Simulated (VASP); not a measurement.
# MgSe in VASP: further runs, part 3 of 3

VASP 6.6.1.

## Step 5: Work function, PBE

Contents of INCAR:

```
SYSTEM = MgSe
PREC     = Accurate       ! precision mode
ENCUT    = 520            ! plane-wave cutoff, eV
EDIFF    = 1E-7           ! SCF threshold, eV
ISMEAR   = 0              ! smearing method
SIGMA    = 0.03           ! smearing width, eV
LREAL    = .False.        ! projectors in reciprocal space
LASPH    = .True.         ! aspherical terms in the spheres
NELM     = 100            ! most SCF steps
ALGO     = Normal         ! electronic algorithm
ISIF     = 2              ! what is computed and relaxed
LWAVE    = .False.        ! write WAVECAR
LCHARG   = .True.         ! write CHGCAR
LDIPOL   = .True.       
IDIPOL   = 3            
DIPOL    = 0.5 0.5 0.500
GGA      = PE             ! functional
LELF     = .True.         ! ELF
LVHAR    = .True.       
LVACPOTAV= .True.
```

Contents of KPOINTS:

```
regular mesh
0
Gamma
  2 2 1
  0 0 0
```

Contents of POSCAR:

```
MgSe                                    
1.0
    3.8921703300      0.0000000000      0.0000000000
    0.0000000000      3.8921703300      0.0000000000
    0.0000000000      0.0000000000     27.7609000000
  Mg              Se            
     6     6
Direct
     0.0000000000000000    0.0000000000000000    0.2581149551328563
     0.5000000000000000    0.5000000000000000    0.3475383511317506
     0.0000000000000000    1.0000000000000000    0.4522640185675947
     0.5000000000000000    0.5000000000000000    0.5477359814324055
     0.0000000000000000    0.0000000000000000    0.6524616488682494
     0.5000000000000000    0.5000000000000000    0.7418850448671438
     0.5000000000000000    0.5000000000000000    0.2482557398124516
     0.0000000000000000    0.0000000000000000    0.3527466435455284
     0.5000000000000000    0.5000000000000000    0.4494135091769804
     1.0000000000000000    0.0000000000000000    0.5505864908230197
     0.5000000000000000    0.5000000000000000    0.6472533564544715
     0.0000000000000000    0.0000000000000000    0.7517442601875484
```

Potentials or basis: VASP PAW PBE potentials, release 64 (Mg, Se).

Run with:

```
> cat potpaw_PBE.64/Mg/POTCAR potpaw_PBE.64/Se/POTCAR > POTCAR
> mpirun -np 8 vasp_std > vasp.out
```

OUTCAR:

```text
SYSTEM = MgSe
   PREC = Accurate
   ENCUT = 520
   EDIFF = 1E-7
   ISMEAR = 0
   LREAL = .False.
   LASPH = .True.
   NELM = 100
   ISIF = 2
   GGA = PE

 ion  position               nearest neighbor table
   1  0.000  0.000  0.258-   8 2.63   7 2.77   7 2.77   7 2.77   7 2.77
   2  0.500  0.500  0.348-   8 2.76   8 2.76   8 2.76   8 2.76   7 2.76   9 2.83
   3  0.000  0.000  0.452-  10 2.73   9 2.75   9 2.75   9 2.75   9 2.75   8 2.76
   4  0.500  0.500  0.548-   9 2.73  10 2.75  10 2.75  10 2.75  10 2.75  11 2.76
   5  0.000  0.000  0.652-  11 2.76  11 2.76  11 2.76  11 2.76  12 2.76  10 2.83
   6  0.500  0.500  0.742-  11 2.63  12 2.77  12 2.77  12 2.77  12 2.77
   7  0.500  0.500  0.248-   2 2.76   1 2.77   1 2.77   1 2.77   1 2.77
   8  0.000  0.000  0.353-   1 2.63   2 2.76   2 2.76   2 2.76   2 2.76   3 2.76
   9  0.500  0.500  0.449-   4 2.73   3 2.75   3 2.75   3 2.75   3 2.75   2 2.83
  10  0.000  0.000  0.551-   3 2.73   4 2.75   4 2.75   4 2.75   4 2.75   5 2.83
  11  0.500  0.500  0.647-   6 2.63   5 2.76   5 2.76   5 2.76   5 2.76   4 2.76
  12  0.000  0.000  0.752-   5 2.76   6 2.77   6 2.77   6 2.77   6 2.77

  LATTYP: Found a simple tetragonal cell.
 ALAT       =     3.8921703300
 C/A-ratio  =     7.1324987465

  Lattice vectors:

 A1 = (   3.8921703300,   0.0000000000,   0.0000000000)
 A2 = (   0.0000000000,   3.8921703300,   0.0000000000)
 A3 = (   0.0000000000,   0.0000000000,  27.7609000000)

Analysis of symmetry for initial positions (statically):
=====================================================================
 Subroutine PRICEL returns:
 Original cell was already a primitive cell.

 Routine SETGRP: Setting up the symmetry group for a
 simple tetragonal supercell.

 Subroutine GETGRP returns: Found 16 space group operations
 (whereof  8 operations were pure point group operations)
 out of a pool of 16 trial point group operations.

The static configuration has the point symmetry C_4v.
 The point group associated with its full space group is D_4h.

Analysis of symmetry for dynamics (positions and initial velocities):
[... 150 lines left out ...]

 dipolmoment           0.000000      0.000000     -0.000000 electrons x Angstroem

 Free energy of the ion-electron system (eV)
  ---------------------------------------------------
  ext. energy  EPLUGINS =         0.00000000
  ---------------------------------------------------
  free energy    TOTEN  =       -41.14559279 eV

  energy without entropy =      -41.14559279  energy(sigma->0) =      -41.14559279

 E-fermi :  -0.0797     XC(G=0):  -6.0384

 val. band max:       -0.2636747659   @ k =   0.0000   0.0000   0.0000
 cond. band min:       1.4564174401   @ k =   0.5000   0.5000   0.0000
 fundamental gap:      1.7200922060
 Fermi energy:        -0.0796946952

 k-point     1 :       0.0000    0.0000    0.0000
  band No.  band energies     occupation
      1     -12.8904      2.00000
      2     -12.7112      2.00000
      3     -12.3177      2.00000
      4     -11.9600      2.00000
      5     -11.7477      2.00000
      6     -11.6136      2.00000
[... 94 lines left out ...]
     31       4.0233      0.00000
     32       4.0233      0.00000

------------------------ aborting loop because EDIFF is reached ----------------------------------------

  FORCE on cell =-STRESS in cart. coord.  units (eV):
  Direction    XX          YY          ZZ          XY          YZ          ZX
  --------------------------------------------------------------------------------------
  -------------------------------------------------------------------------------------
  Total        5.0745103      5.0745103     -4.8721464      0.0000000      0.0000000      0.0000000
  in kB       19.3324771     19.3324771    -18.5615268      0.0000000      0.0000000      0.0000000
  external PRESSURE =       6.7011425 kB  Pullay stress =       0.0000000 kB

 VOLUME and BASIS-vectors are now :
 -----------------------------------------------------------------------------
  energy-cutoff  :      520.00
  volume of cell :      420.55
      direct lattice vectors                 reciprocal lattice vectors
     3.892170330  0.000000000  0.000000000     0.256926063  0.000000000  0.000000000
     0.000000000  3.892170330  0.000000000     0.000000000  0.256926063  0.000000000
     0.000000000  0.000000000 27.760900000     0.000000000  0.000000000  0.036021887

 POSITION                                       TOTAL-FORCE (eV/Angst)
 -----------------------------------------------------------------------------------
      0.00000      0.00000      7.16550         0.000000      0.000000      0.028802
      1.94609      1.94609      9.64798         0.000000     -0.000000     -0.068793
      0.00000      0.00000     12.55526         0.000000      0.000000     -0.003346
      1.94609      1.94609     15.20564         0.000000     -0.000000      0.003346
      0.00000      0.00000     18.11292         0.000000      0.000000      0.068793
      1.94609      1.94609     20.59540         0.000000     -0.000000     -0.028802
      1.94609      1.94609      6.89180         0.000000     -0.000000      0.397279
      0.00000      0.00000      9.79256        -0.000000     -0.000000     -0.064284
      1.94609      1.94609     12.47612         0.000000      0.000000      0.016031
      0.00000      0.00000     15.28478         0.000000     -0.000000     -0.016031
      1.94609      1.94609     17.96834         0.000000      0.000000      0.064284
      0.00000      0.00000     20.86910         0.000000      0.000000     -0.397279
 -----------------------------------------------------------------------------------
    total drift:                                0.000000      0.000000      0.000000

  FREE ENERGIE OF THE ION-ELECTRON SYSTEM (eV)
  ---------------------------------------------------
  free  energy   TOTEN  =       -41.1455927899 eV

  energy  without entropy=      -41.1455927899  energy(sigma->0) =      -41.14559279

 vacuum level on the upper side and lower side of the slab         4.863         4.863
```

Wall time 18 s (8 MPI ranks of Intel Xeon Platinum 8488C (Sapphire Rapids), shared host); peak memory 0.2 GiB.

What came out:

- Free energy: -41.1456 eV
- Largest force: 0.397 eV/Å
- Band gap on the k mesh: 1.72 eV, indirect (least direct gap 1.92 eV)
- Ionisation potential of the upper face: 5.13 eV

Forces on the atoms (eV/Å):
```
Mg   0.000  0.000  0.029
Mg   0.000  0.000 -0.069
Mg   0.000  0.000 -0.003
Mg   0.000  0.000  0.003
Mg   0.000  0.000  0.069
Mg   0.000  0.000 -0.029
Se   0.000  0.000  0.397
Se   0.000  0.000 -0.064
Se   0.000  0.000  0.016
Se   0.000  0.000 -0.016
Se   0.000  0.000  0.064
Se   0.000  0.000 -0.397
```

Caveat: the k mesh is coarse (spacing up to 0.81 Å⁻¹), so the values aren't converged. PBE gaps usually lie below the measured ones, often by a third to a half.

## Step 6: Work function, PBE, non-collinear spin, zero start, spin-orbit coupling

INCAR: that of step 5 with these lines changed.

```diff
@@ -13,2 +13,6 @@
 LCHARG   = .True.         ! write CHGCAR
+MAGMOM   = 0 0 0 0 0 0 0 0 0 0 0 0 0 0 0 0 0 0 0 0 0 0 0 0 0 0 0 0 0 0 0 0 0 0 0 0 ! initial moments
+LORBIT   = 11             ! projections on sites
+LSORBIT  = .True.         ! spin-orbit coupling
+GGA_COMPAT= .False.      
 LDIPOL   = .True.       
@@ -17,4 +21,4 @@
 GGA      = PE             ! functional
-LELF     = .True.         ! ELF
 LVHAR    = .True.       
-LVACPOTAV= .True.
+LVACPOTAV= .True.       
+KPAR     = 8
```

Contents of KPOINTS:

```
regular mesh
0
Gamma
  7 7 1
  0 0 0
```

POSCAR is that of step 5.

Potentials or basis: VASP PAW PBE potentials, release 64 (Mg, Se).

Run with:

```
> cat potpaw_PBE.64/Mg/POTCAR potpaw_PBE.64/Se/POTCAR > POTCAR
> mpirun -np 8 vasp_ncl > vasp.out
```

OUTCAR:

```text
SYSTEM = MgSe
   PREC = Accurate
   ENCUT = 520
   EDIFF = 1E-7
   ISMEAR = 0
   LREAL = .False.
   LASPH = .True.
   NELM = 100
   ISIF = 2
   LORBIT = 11
   LSORBIT = .True.
   GGA = PE

 ion  position               nearest neighbor table
   1  0.000  0.000  0.258-   8 2.63   7 2.77   7 2.77   7 2.77   7 2.77
   2  0.500  0.500  0.348-   8 2.76   8 2.76   8 2.76   8 2.76   7 2.76   9 2.83
   3  0.000  0.000  0.452-  10 2.73   9 2.75   9 2.75   9 2.75   9 2.75   8 2.76
   4  0.500  0.500  0.548-   9 2.73  10 2.75  10 2.75  10 2.75  10 2.75  11 2.76
   5  0.000  0.000  0.652-  11 2.76  11 2.76  11 2.76  11 2.76  12 2.76  10 2.83
   6  0.500  0.500  0.742-  11 2.63  12 2.77  12 2.77  12 2.77  12 2.77
   7  0.500  0.500  0.248-   2 2.76   1 2.77   1 2.77   1 2.77   1 2.77
   8  0.000  0.000  0.353-   1 2.63   2 2.76   2 2.76   2 2.76   2 2.76   3 2.76
   9  0.500  0.500  0.449-   4 2.73   3 2.75   3 2.75   3 2.75   3 2.75   2 2.83
  10  0.000  0.000  0.551-   3 2.73   4 2.75   4 2.75   4 2.75   4 2.75   5 2.83
  11  0.500  0.500  0.647-   6 2.63   5 2.76   5 2.76   5 2.76   5 2.76   4 2.76
  12  0.000  0.000  0.752-   5 2.76   6 2.77   6 2.77   6 2.77   6 2.77

  LATTYP: Found a simple tetragonal cell.
 ALAT       =     3.8921703300
 C/A-ratio  =     7.1324987465

  Lattice vectors:

 A1 = (   3.8921703300,   0.0000000000,   0.0000000000)
 A2 = (   0.0000000000,   3.8921703300,   0.0000000000)
 A3 = (   0.0000000000,   0.0000000000,  27.7609000000)

Analysis of symmetry for initial positions (statically):
=====================================================================
 Subroutine PRICEL returns:
 Original cell was already a primitive cell.

 Routine SETGRP: Setting up the symmetry group for a
 simple tetragonal supercell.

 Subroutine GETGRP returns: Found 16 space group operations
 (whereof  8 operations were pure point group operations)
 out of a pool of 16 trial point group operations.

The static configuration has the point symmetry C_4v.
 The point group associated with its full space group is D_4h.

Analysis of symmetry for dynamics (positions and initial velocities):
=====================================================================
 Subroutine PRICEL returns:
 Original cell was already a primitive cell.

 Routine SETGRP: Setting up the symmetry group for a
 simple tetragonal supercell.

 Subroutine GETGRP returns: Found 16 space group operations
 (whereof  8 operations were pure point group operations)
 out of a pool of 16 trial point group operations.

The dynamic configuration has the point symmetry C_4v.
 The point group associated with its full space group is D_4h.

Analysis of structural, dynamic, and magnetic symmetry:
=====================================================================
 Subroutine PRICEL returns:
 Original cell was already a primitive cell.

 Routine SETGRP: Setting up the symmetry group for a
 simple tetragonal supercell.

 Subroutine GETGRP returns: Found 16 space group operations
 (whereof  8 operations were pure point group operations)
 out of a pool of 16 trial point group operations.

The overall configuration has the point symmetry C_4v.
 The point group associated with its full space group is D_4h.

 Subroutine INISYM returns: Found 16 space group operations
 (whereof  8 operations are pure point group operations),
[... 815 lines left out ...]
 POSITION                                       TOTAL-FORCE (eV/Angst)
 -----------------------------------------------------------------------------------
      0.00000      0.00000      7.16550        -0.000000     -0.000000     -0.003271
      1.94609      1.94609      9.64798        -0.000000     -0.000000     -0.000677
      0.00000      0.00000     12.55526        -0.000000     -0.000000     -0.005523
      1.94609      1.94609     15.20564        -0.000000      0.000000      0.005523
      0.00000      0.00000     18.11292        -0.000000      0.000000      0.000677
      1.94609      1.94609     20.59540        -0.000000      0.000000      0.003271
      1.94609      1.94609      6.89180         0.000000      0.000000     -0.001291
      0.00000      0.00000      9.79256        -0.000000      0.000000      0.007974
      1.94609      1.94609     12.47612        -0.000000      0.000000      0.004639
      0.00000      0.00000     15.28478        -0.000000     -0.000000     -0.004639
      1.94609      1.94609     17.96834        -0.000000     -0.000000     -0.007974
      0.00000      0.00000     20.86910        -0.000000     -0.000000      0.001291
 -----------------------------------------------------------------------------------
    total drift:                                0.000000      0.000000      0.000000

  FREE ENERGIE OF THE ION-ELECTRON SYSTEM (eV)
  ---------------------------------------------------
  free  energy   TOTEN  =       -44.4587802954 eV

  energy  without entropy=      -44.4587802954  energy(sigma->0) =      -44.45878030

 vacuum level on the upper side and lower side of the slab         4.898         4.898

 Spin-Orbit-Coupling matrix elements

 Ion:    1  E_soc:     -0.0000768
 l=   1
     0.0000000    -0.0000144    -0.0000094
    -0.0000144     0.0000000    -0.0000144
    -0.0000094    -0.0000144     0.0000000
 l=   2
     0.0000000    -0.0000000     0.0000000    -0.0000000    -0.0000001
    -0.0000000     0.0000000    -0.0000001     0.0000000     0.0000000
     0.0000000    -0.0000001     0.0000000    -0.0000001     0.0000000
    -0.0000000     0.0000000    -0.0000001     0.0000000     0.0000000
    -0.0000001     0.0000000     0.0000000     0.0000000     0.0000000
 l=   3
     0.0000000     0.0000000     0.0000000     0.0000000     0.0000000     0.0000000     0.0000000
     0.0000000     0.0000000     0.0000000     0.0000000     0.0000000     0.0000000     0.0000000
     0.0000000     0.0000000     0.0000000     0.0000000     0.0000000     0.0000000     0.0000000
     0.0000000     0.0000000     0.0000000     0.0000000     0.0000000     0.0000000     0.0000000
[... 209 lines left out ...]
 l=   2
     0.0000000     0.0000000     0.0000000     0.0000000    -0.0000032
     0.0000000     0.0000000    -0.0000005    -0.0000001    -0.0000006
     0.0000000    -0.0000005     0.0000000    -0.0000005     0.0000000
     0.0000000    -0.0000001    -0.0000005     0.0000000    -0.0000006
    -0.0000032    -0.0000006     0.0000000    -0.0000006     0.0000000
 l=   3
     0.0000000     0.0000000     0.0000000     0.0000000     0.0000000     0.0000000     0.0000000
     0.0000000     0.0000000     0.0000000     0.0000000     0.0000000     0.0000000     0.0000000
     0.0000000     0.0000000     0.0000000     0.0000000     0.0000000     0.0000000     0.0000000
     0.0000000     0.0000000     0.0000000     0.0000000     0.0000000     0.0000000     0.0000000
     0.0000000     0.0000000     0.0000000     0.0000000     0.0000000     0.0000000     0.0000000
     0.0000000     0.0000000     0.0000000     0.0000000     0.0000000     0.0000000     0.0000000
     0.0000000     0.0000000     0.0000000     0.0000000     0.0000000     0.0000000     0.0000000

 total charge

# of ion       s       p       d       tot
------------------------------------------
    1        0.144   0.109   0.028   0.281
    2        0.141   0.116   0.031   0.287
    3        0.140   0.116   0.032   0.288
    4        0.140   0.116   0.032   0.288
    5        0.141   0.116   0.031   0.287
    6        0.144   0.109   0.028   0.281
    7        1.438   2.442   0.009   3.889
    8        1.435   2.497   0.012   3.944
    9        1.435   2.485   0.011   3.931
   10        1.435   2.485   0.011   3.931
   11        1.435   2.497   0.012   3.944
   12        1.438   2.442   0.009   3.889
--------------------------------------------------
tot          9.466  15.530   0.245  25.241

 magnetization (x)

# of ion       s       p       d       tot
------------------------------------------
    1        0.000   0.000   0.000   0.000
    2        0.000   0.000   0.000   0.000
    3        0.000   0.000   0.000   0.000
    4        0.000   0.000   0.000   0.000
    5        0.000   0.000   0.000   0.000
    6       -0.000   0.000   0.000  -0.000
    7       -0.000   0.000   0.000   0.000
    8        0.000   0.000   0.000   0.000
    9        0.000   0.000   0.000   0.000
   10        0.000   0.000   0.000   0.000
   11        0.000   0.000   0.000   0.000
   12       -0.000   0.000   0.000  -0.000
--------------------------------------------------
tot          0.000   0.000   0.000   0.000

 magnetization (y)

# of ion       s       p       d       tot
------------------------------------------
    1        0.000   0.000  -0.000  -0.000
    2        0.000   0.000   0.000   0.000
    3        0.000   0.000  -0.000  -0.000
    4        0.000   0.000  -0.000  -0.000
    5        0.000   0.000   0.000   0.000
    6        0.000  -0.000  -0.000  -0.000
    7        0.000   0.000   0.000   0.000
    8        0.000   0.000   0.000   0.000
    9        0.000   0.000   0.000   0.000
   10        0.000   0.000   0.000   0.000
   11        0.000   0.000   0.000   0.000
   12        0.000   0.000   0.000   0.000
--------------------------------------------------
tot          0.000   0.000  -0.000  -0.000

 magnetization (z)

# of ion       s       p       d       tot
------------------------------------------
    1        0.000  -0.000   0.000   0.000
    2        0.000   0.000   0.000   0.000
    3        0.000   0.000   0.000   0.000
    4        0.000   0.000   0.000   0.000
    5        0.000   0.000   0.000   0.000
    6        0.000  -0.000   0.000   0.000
    7        0.000  -0.000   0.000  -0.000
    8        0.000   0.000   0.000   0.000
    9        0.000   0.000   0.000   0.000
   10        0.000   0.000  -0.000  -0.000
   11        0.000   0.000   0.000   0.000
   12        0.000  -0.000   0.000  -0.000
--------------------------------------------------
tot          0.000  -0.000   0.000  -0.000
```

Wall time 7.2 min (8 MPI ranks of Intel Xeon Platinum 8488C (Sapphire Rapids), shared host); peak memory 1.4 GiB.

What came out:

```yaml
Free_energy: -44.4588 eV
Largest_force: 0.008 eV/Å
Net_moment: 0.00 μB per cell
Valence_electrons_inside_the_program's_atomic_spheres: Mg 0.28, 0.29; Se 3.89, 3.94, 3.93
Work_function_of_the_upper_face: 4.99 eV
Work_function_of_the_lower_face: 4.99 eV
```

Forces on the atoms (eV/Å):
```
Mg   0.000  0.000 -0.003
Mg   0.000  0.000 -0.001
Mg   0.000  0.000 -0.006
Mg   0.000  0.000  0.006
Mg   0.000  0.000  0.001
Mg   0.000  0.000  0.003
Se   0.000  0.000 -0.001
Se   0.000  0.000  0.008
Se   0.000  0.000  0.005
Se   0.000  0.000 -0.005
Se   0.000  0.000 -0.008
Se   0.000  0.000  0.001
```

Moments on the atoms (μB; x, y, z):
```
Mg  0.00 0.00 0.00
Mg  0.00 0.00 0.00
Mg  0.00 0.00 0.00
Mg  0.00 0.00 0.00
Mg  0.00 0.00 0.00
Mg  0.00 0.00 0.00
Se  0.00 0.00 0.00
Se  0.00 0.00 0.00
Se  0.00 0.00 0.00
Se  0.00 0.00 0.00
Se  0.00 0.00 0.00
Se  0.00 0.00 0.00
```

## Step 7: Overview

| level | spin | k mesh | grid for exact exchange (PRECFOCK) | screening parameter | mesh quality | gap on the mesh (eV) | largest force (eV/Å) |
| --- | --- | --- | --- | --- | --- | --- | --- |
| PBE | off | 7 × 7 × 1 | - | - | not flagged | 2.03 | 0.01 |
| HSE06 | off | 5 × 5 × 1 | Fast | 0.2 1/A | not flagged | 2.91 | 0.14 |
| PBE | off | 11 × 11 × 1 | - | - | not flagged | 1.93 | 0.01 |
| PBE | off | 2 × 2 × 1 | - | - | coarse | 1.72 | 0.40 |
| PBE | non-collinear, zero start, SOC | 7 × 7 × 1 | - | - | not flagged | - | 0.01 |

Alike in all rows: task work function; potentials or basis VASP PAW PBE potentials, release 64 (Mg, Se); cell as given; cutoff (eV) 520; smearing gaussian 0.03 eV.

Caveats: some runs use coarse meshes; the PAW data sets were made with another functional, which shifts forces and pressure a little (some runs).

Total energies depend on the potentials used, so only differences within one code and one set of settings carry meaning.
